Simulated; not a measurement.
These are results of DFT PBE, scalar-relativistic, plane waves, PAW, and for the lanthanide a 4f-in-core norm-conserving potential, not measurements. The cells use cutoffs of 630 to 660 eV and Γ-centred k meshes spaced about 0.3 Å⁻¹ or finer (0.25 for metals, 2π included). No spin polarisation in the final relaxations.

Each of these unrelaxed guesses is relaxed in cell and atoms within its symmetry. A guess keeps its type if space group and coordination stay and the shape of the cell changes little (axis ratios within about 15 %, angles within 6°); the volume may change.

1. Nd3Si2I

```
Nd Si I
1.0
     4.16096    0.00000    0.00000
     0.00000    4.16096    0.00000
     0.00000    0.00000    9.18391
Nd Si I
3 2 1
Cartesian
  2.0805 2.0805 0.0000
  0.0000 2.0805 3.5220
  2.0805 0.0000 5.6619
  0.0000 2.0805 6.7639
  2.0805 0.0000 2.4200
  0.0000 0.0000 0.0000
```

2. Nd3Si2I

```
Nd Si I
1.0
     4.01652    0.00000    0.00000
    -2.00826    3.47841    0.00000
     0.00000    0.00000   10.30525
Nd Si I
3 2 1
Direct
  0.33333 0.66667 0.20811
  0.00000 0.00000 0.50000
  0.66667 0.33333 0.79189
  0.33333 0.66667 0.66182
  0.66667 0.33333 0.33818
  0.00000 0.00000 0.00000
```

3. DyAgH2

```
Dy Ag H
1.0
     3.64330    0.00000    0.00000
     0.00000    3.64330    0.00000
     0.00000    0.00000    8.56784
Dy Ag H
2 2 4
Cartesian
  1.8217 0.0000 6.4529
  0.0000 1.8217 2.1150
  0.0000 0.0000 0.0000
  1.8217 1.8217 0.0000
  1.8217 0.0000 1.4514
  0.0000 1.8217 7.1164
  0.0000 0.0000 4.2839
  1.8217 1.8217 4.2839
```

4. DyAgH2

```
Dy Ag H
1.0
     0.00000    4.76925    5.15581
     2.87964    0.00000    5.15581
     2.87964    4.76925    0.00000
Dy Ag H
2 2 4
Direct
  0.25000 0.25000 0.25000
  0.00000 0.00000 0.00000
  0.75000 0.75000 0.75000
  0.50000 0.50000 0.50000
  0.58810 0.91190 0.58810
  0.91190 0.58810 0.91190
  0.66190 0.33810 0.66190
  0.33810 0.66190 0.33810
```

Problem. Which keep their type?

Solution. Guesses 1 and 2 keep their type.

| guess | kept | start group | end group | V start (Å³/atom) | V end | b/a and c/a, end over start | nearest neighbours start | nearest neighbours end |
| --- | --- | --- | --- | --- | --- | --- | --- | --- |
| 1 | yes | P-4m2 | P-4m2 | 26.5 | 27.6 | 1.00, 0.89 | I 8, Nd 5/8, Si 9 | I 8, Nd 5/8, Si 9 |
| 2 | yes | P-3m1 | P-3m1 | 24.0 | 30.1 | 1.00, 1.02 | I 6, Nd 3/6, Si 6 | I 6, Nd 3/6, Si 6 |
| 3 | no | P4/nmm | P4/nmm | 14.2 | 13.6 | 1.00, 0.86 | Ag 8, Dy 12, H 8 | Ag 4, Dy 5, H 5/8 |
| 4 | no | Fddd | I4_1/amd | 17.7 | 13.1 | - | Ag 2, Dy 12, H 1 | Ag 4, Dy 6, H 5 |

Neighbours count within 15 % of an atom's shortest distance; end groups are read at 0.02 Å (0.05 Å in metals).

These runs have no spin–orbit coupling, which can matter for I. With atoms moved at random, Nd3Si2I P-3m1 and DyAgH2 I4_1/amd came back. Without a clear test, and held by symmetry: Nd3Si2I P-4m2 and DyAgH2 P4/nmm.

The lanthanide is trivalent by construction, without f bands, f moments or other valences.

In counts of neighbours, a slash parts the counts of unlike sites.

Cost: 8 of the runs behind this (PBE cell relaxation; inputs of 6 to 8 atoms) took 28 s to 3.2 min of wall time each (median 2.4 min), on one thread of Arm Neoverse V2. Launch command: `dft run input.yaml --threads 1 --pin off --max-ram 2816MiB --backend cpu --events-out ev --progress --plain --runs-dir out`. The hosts were shared, so the times are rough. The program was a development build.
